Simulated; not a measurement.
BaO, CsCl type, relaxed with r2SCAN, was run in a plane-wave code under altered settings. All numbers are computed, without spin polarisation but where a row says otherwise.

```yaml
crystal:
  lattice:
    - [3.31891, 0.00000, 0.00000]
    - [0.00000, 3.31891, 0.00000]
    - [0.00000, 0.00000, 3.31891]
  atoms:
    - { symbol: Ba, position: [0.00000, 0.00000, 0.00000] }
    - { symbol: O, position: [0.50000, 0.50000, 0.50000] }
```

The base run's other keys:
```yaml
kpoints:
  mp_grid: { grid: [6, 6, 6] }
hamiltonian:
  xc: pbe
scf:
  occupations: { method: fixed }
  n_extra_bands: 4
```

It takes 7 iterations with 739 plane waves at 420 eV and 20 k points, and leaves a mean stress of +1.46 GPa. The gap over this mesh is 1.857 eV. It ran on 4 threads of Intel(R) Xeon(R) Platinum 8259CL CPU @ 2.50GHz (Skylake/Cascade Lake), with other jobs on the host.

Outcomes, with energy and stress as changes against the base:

| setting | outcome | ΔF (meV/atom) | Δ mean stress (GPa) | gap on the mesh (eV) | iterations | wall time |
| --- | --- | --- | --- | --- | --- | --- |
| basis.ecutwfc: 350 | converged, warned | +45 | -0.06 | 1.850 | 7 | 0.39 s |
| basis.xc_grid: 3 | converged | 0.0 | 0.00 | 1.857 | 7 | 0.45 s |
| scf.occupations: gaussian 0.5 | converged | 0.0 | 0.00 | 1.858 | 6 | 0.43 s |
| kpoints.mp_grid.grid: [3, 3, 3] | converged | +6.1 | +0.07 | 1.852 | 6 | 0.33 s |
| kpoints.mp_grid.grid: [5, 5, 5] | converged | +0.2 | -0.02 | 1.857 | 6 | 0.38 s |
| kpoints.mp_grid.grid: [8, 8, 1] | converged, warned | +1596 | +26.20 | 1.341 | 7 | 0.39 s |
| scf.occupations: methfessel_paxton 0.05 | converged | 0.0 | 0.00 | 1.857 | 6 | 0.42 s |
| basis.xc_grid: 1 | converged | 0.0 | 0.00 | 1.858 | 7 | 0.4 s |
| scf.occupations: fermi_dirac 0.5 | converged | -29 | +0.35 | 1.965 | 6 | 0.41 s |
| scf.occupations: gaussian 0.05 | converged | 0.0 | 0.00 | 1.857 | 6 | 0.42 s |
| scf.occupations: cold 0.2 | converged | 0.0 | 0.00 | 1.857 | 6 | 0.41 s |
| basis.ecutwfc: 600 | converged | -2.9 | 0.00 | 1.857 | 7 | 0.58 s |
| scf.n_extra_bands: 5000 | refused | – | – | – | – | 0.09 s |

A dash marks a value that wasn't obtained or can't be compared. Stress is positive in compression. Its mean hides that meshes of lower symmetry stress the axes unequally. The base took 0.53 s.

- basis.ecutwfc: 350. 515 plane waves in place of 739. The free energy moves by +45 meV an atom, the mean stress by -0.06 GPa and the gap on the mesh by -0.008 eV (to 1.850). The basis is too small: these are errors of the cutoff. Warned: cutoff below recommended.
- kpoints.mp_grid.grid: [3, 3, 3]. The free energy moves by +6.1 meV an atom, the mean stress by +0.07 GPa and the gap on the mesh by -0.005 eV (to 1.852). The mesh is too coarse.
- kpoints.mp_grid.grid: [8, 8, 1]. The free energy moves by +1596 meV an atom, the mean stress by +26.20 GPa (single components by up to 80.4) and the gap on the mesh by -0.517 eV (to 1.341). The mesh breaks the crystal's symmetry, so the stress, and any force that symmetry no longer fixes, lose it too. The mesh is too coarse. Warned: symmetry narrowed by mesh.
- scf.occupations: fermi_dirac 0.5. The free energy moves by -29 meV an atom, the mean stress by +0.35 GPa and the gap on the mesh by +0.107 eV (to 1.965). The term −TS is -119 meV an atom. A width of 0.5 eV moves electrons across a gap of 1.86 eV: this is no longer the ground state.
- scf.n_extra_bands: 5000. It is rejected at once. Error: inconsistent input (scf.n_extra_bands, basis.ecutwfc, kpoints): n_bands = 5008 exceeds the smallest per-k basis n_pw = 696 (k-point 17, counted from 0 among those solved) — raise basis.ecutwfc or lower scf.n_extra_bands

Within 1 meV an atom, 0.1 GPa and 0.005 eV of the base stay: basis.xc_grid: 3; scf.occupations: gaussian 0.5; kpoints.mp_grid.grid: [5, 5, 5]; scf.occupations: methfessel_paxton 0.05; basis.xc_grid: 1; scf.occupations: gaussian 0.05; scf.occupations: cold 0.2.

Spin-orbit coupling is left out.
